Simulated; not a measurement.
**Li3As: a single-point run**

The task is a single-point run on Li3As. The structure is shown as the input types it. The cell is built on a prototype (BiF3 type) and needn't be the phase found in nature.

Program: an electronic-structure code. Level of theory: density functional or hybrid calculation with the settings of its input, plane waves (as first typed). These are calculated values, not measurements.

1 further run of the same task is left out (for a known fault of the program).

### 1 The system as given

The structure is cubic, space group Fm-3m (No. 225). Conventional cell: a = 6.108 Å, b = 6.108 Å, c = 6.108 Å, α = 90.00°, β = 90.00°, γ = 90.00°. Around Li (site symmetry -43m) lie 4 Li at 2.64 Å and 4 As at 2.64 Å. Li (site symmetry m-3m) has 8 Li at 2.64 Å as nearest neighbours. As (site symmetry m-3m) is surrounded by 8 Li at 2.64 Å.

As a file:

```cif
data_structure
_symmetry_space_group_name_H-M 'P 1'
_symmetry_Int_Tables_number 1
_cell_length_a 4.3188
_cell_length_b 4.3188
_cell_length_c 4.3188
_cell_angle_alpha 60.000
_cell_angle_beta 60.000
_cell_angle_gamma 60.000
_cell_volume 56.96
loop_
_atom_site_label
_atom_site_type_symbol
_atom_site_fract_x
_atom_site_fract_y
_atom_site_fract_z
_atom_site_occupancy
Li1 Li 0.25000 0.25000 0.25000 1
Li2 Li 0.75000 0.75000 0.75000 1
Li3 Li 0.50000 0.50000 0.50000 1
As1 As 0.00000 0.00000 0.00000 1
```

### 2 Running it

input.yaml reads:

```yaml
crystal:
  lattice:
    - [0.0, 3.0538566282, 3.0538566282]
    - [3.0538566282, 0.0, 3.0538566282]
    - [3.0538566282, 3.0538566282, 0.0]
  atoms:
    - { symbol: Li, position: [0.25, 0.25, 0.25] }
    - { symbol: Li, position: [0.75, 0.75, 0.75] }
    - { symbol: Li, position: [0.5, 0.5, 0.5] }
    - { symbol: As, position: [0.0, 0.0, 0.0] }
kpoints:
  mp_grid: { grid: [2, 4, 6] }
hamiltonian:
  xc: pbe
scf:
  occupations: { method: fixed }
  n_extra_bands: 5
output:
  forces: true
  stress: true
  eigenvalues: true
```

Run with:

```bash
dft run input.yaml --threads 4 --pin off --max-ram 3686MiB --backend cpu --events-out ev --progress --plain --runs-dir out
```

Q: Will this input give a usable result? If not, why, and what should change?

The run converged and reported no error, with warnings (symmetry narrowed by mesh). Its log warns: «crystal.symmetry: narrowed to the stabiliser of the k-point mesh — unitary ops 48 → 4; excluded 44 operations that carry a point of the 2×4×6 mesh (shift [0, 0 ...»

The suspect setting: kpoints.mp_grid.grid is [2, 4, 6]. The mesh has lower symmetry than the crystal, so equivalent directions are sampled differently.

To check: set kpoints.mp_grid.grid to [6, 6, 6].

Run times: of two timed runs behind this (inputs of 4 atoms), the shorter needed 0.61 s of wall time and the longer 0.69 s, on 4 threads of Arm Neoverse V1. Of these: PBE single point, 0.61 s. The hosts were shared, and the program was a development build.
